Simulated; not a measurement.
# YbBi (CsCl type): other levels of theory at one geometry

How much do the gap and the pressure of YbBi (CsCl type) depend on the Hubbard U and spin–orbit coupling? This structure was made by substitution into a known type, so it needn't be the compound's stable form.

Program: an electronic-structure code. Level of theory: DFT at several levels, plane waves, PAW. These are calculated values, not measurements.

3 further runs of the same task are left out: 1 for a known fault of the program, 2 that didn't finish.

### Step 1. The structure to begin with

Symmetry: Pm-3m, No. 221, cubic system. Conventional cell: a = 3.978 Å, b = 3.978 Å, c = 3.978 Å, α = 90.00°, β = 90.00°, γ = 90.00°. Yb (site symmetry m-3m) has 8 Bi at 3.45 Å as nearest neighbours. Bi (site symmetry m-3m) has 8 Yb at 3.45 Å as nearest neighbours.

Structure file:

```cif
data_structure
_symmetry_space_group_name_H-M 'P 1'
_symmetry_Int_Tables_number 1
_cell_length_a 3.9783
_cell_length_b 3.9783
_cell_length_c 3.9783
_cell_angle_alpha 90.000
_cell_angle_beta 90.000
_cell_angle_gamma 90.000
_cell_volume 62.96
loop_
_atom_site_label
_atom_site_type_symbol
_atom_site_fract_x
_atom_site_fract_y
_atom_site_fract_z
_atom_site_occupancy
Yb1 Yb 0.00000 0.00000 0.00000 1
Bi1 Bi 0.50000 0.50000 0.50000 1
```

This cell comes from an earlier session at PBE+U (U_eff = 6 eV on Yb 4f): 31.481 Å³/atom at -0.03 GPa, on a 8×8×8 mesh, no gap, no moment left.

Levels to run: PBE+U with U = 7 eV on Yb 4f; PBE+U with U = 5 eV on Yb 4f; PBE+U+SOC with U = 6 eV on Yb 4f, moments along [001]. Hardware: 2 threads of Arm Neoverse V1, shared host.

### Step 2. PBE+U with U = 7 eV on Yb 4f

Input file input.yaml:

```yaml
crystal:
  lattice:
    - [3.9782629517, 0.0, 0.0]
    - [0.0, 3.9782629517, 0.0]
    - [0.0, 0.0, 3.9782629517]
  atoms:
    - { symbol: Yb, position: [0.0, 0.0, 0.0], spin: 0.05 }
    - { symbol: Bi, position: [0.5, 0.5, 0.5] }
basis:
  ecutwfc: 420
  ecutrho_ratio: 4
kpoints:
  mp_grid: { grid: [8, 8, 8] }
hamiltonian:
  xc: pbe
  hubbard: { sites: [{ species: Yb, l: f, u_eff: 7.0 }] }
scf:
  occupations: { method: gaussian, width: 0.05 }
  lower_state_search: "off"
output:
  forces: true
  stress: true
  eigenvalues: true
  populations: true
  hubbard: { sites: [{ species: Yb, l: f }] }
  dos: { projected: true, de: 0.02 }
magnetization:
  spin_polarized: true
checkpoint:
  read: start.run
  write: ck
  compress: false
  write_wavefunctions: false
  write_every: 100000
```

start.run holds the state of a PBE+U run on this cell.

On the command line:

```bash
> dft run input.yaml --threads 2 --pin off --max-ram 2662MiB --backend cpu --events-out ev --progress --plain --runs-dir out
```

The runs that follow: PBE+U with U = 5 eV on Yb 4f; Seeding on a coarse mesh: PBE+U+SOC with U = 6 eV on Yb 4f, moments along [001]; PBE+U+SOC with U = 6 eV on Yb 4f, moments along [001].

Before running it: what results should come out? Wanted: for each run, pressure.

**Answer**, as computed:

| level | mesh | gap on the mesh (eV) | pressure (GPa) | time |
| --- | --- | --- | --- | --- |
| PBE+U with U = 6 eV on Yb 4f | 8×8×8 | metal | 0.0 | 20 s* |
| PBE+U with U = 5 eV on Yb 4f | 8×8×8 | metal | -0.2 | 5.2 s* |
| PBE+U with U = 7 eV on Yb 4f | 8×8×8 | metal | 0.1 | 5.2 s* |
| PBE+U+SOC with U = 6 eV on Yb 4f, moments along [001] | 8×8×8 | metal | 0.0 | 97 s* |

Times are on 2 threads of Arm Neoverse V1, shared host, seeding runs included; some runs start from a saved state, which makes them quicker. * Includes bands or densities of states.

The pressure runs from -0.2 GPa (PBE+U with U = 5 eV on Yb 4f) to 0.1 GPa (PBE+U with U = 7 eV on Yb 4f); a negative pressure means that level wants a smaller cell, a positive one a larger cell. Every level gives a metal. Total energies of different levels have different zeros and can't be compared.
